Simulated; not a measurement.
Cs₃Bi (BiF3 type), relaxed with r2SCAN: the symmetry is Fm-3m (No. 225, cubic); a = 9.360 Å in the conventional setting, 51.26 Å³ an atom. Around Cs lie 4 Cs at 4.05 Å and 4 Bi at 4.05 Å; around Cs lie 8 Cs at 4.05 Å; around Bi lie 8 Cs at 4.05 Å. The primitive cell holds 4 atoms in 205.04 Å³. Simulation only: spin-unpolarised, and no claim that this is the phase found in nature.

Computed values: PBE gives a gap of 0.33 eV and PBE0 (25 % exact exchange) 1.36 eV; one over PBE's mean ε∞ is 0.114. HSE06 (4×4×4) gives a least gap of 0.80 eV and a least direct gap of 1.19 eV. r2SCAN's ε∞ is 7.12.

**Question.** What is the density?

**Answer.** The cell holds 3 Cs, 1 Bi: M = 3×132.905 + 1×208.980 = 607.70 u in V = 205.04 Å³. ρ = 1.66054 × M/V = 1.66054 × 607.70/205.04 = 4.922 g/cm³, for the static r2SCAN lattice.

**Question.** Taking the gap as linear in the share of unscreened exchange, estimate the gap of the hybrid whose share is 1/ε∞.

**Answer.** The slope is (1.36 − 0.33)/0.25 = 4.12 eV per unit share, so E_g ≈ 0.33 + 4.12 × 0.114 = 0.80 eV. The run with that share gives 0.78 eV (4×4×4 mesh), -0.02 eV from the straight line.

**Question.** At what wavelength does absorption set in by HSE06, excitons left aside?

**Answer.** λ = 1239.84 eV nm/E: 1550 nm for the least gap, where it needs phonons and is weak, and 1042 nm for direct transitions. That lies in the infrared.

**Question.** What refractive index and reflectivity at normal incidence follow, below the gap and above the phonons?

**Answer.** n = √7.12 = 2.668; R = ((n − 1)/(n + 1))² = (1.668/3.668)² = 20.7 % a face.

Spin-orbit coupling is left out; in compounds of Pb, Bi, Tl or Hg it can lower a gap by up to about 1 eV, split its edges or invert the bands.

The meshes of the hybrids are coarse, so their gaps aren't converged to the digits shown.

Timing: 9 timed runs behind this (inputs of 4 atoms) took 2.1 s to 2.3 min of wall time each (median 39 s), on 2 threads of Intel Xeon 6975P-C (Granite Rapids). Among them: PBE band structure, 3.5 s; PBE relaxation, 3.9 s; r2SCAN relaxation, 8.9 s; PBE0 single point, 1.9 min; HSE06 single point, 1.9 min. Launch command: `dft run input.yaml --threads 2 --pin off --max-ram 2211MiB --backend cpu --events-out ev --progress --plain --runs-dir out`. Each time covers all that its run computed. The hosts were shared with other jobs. The program was a development build.
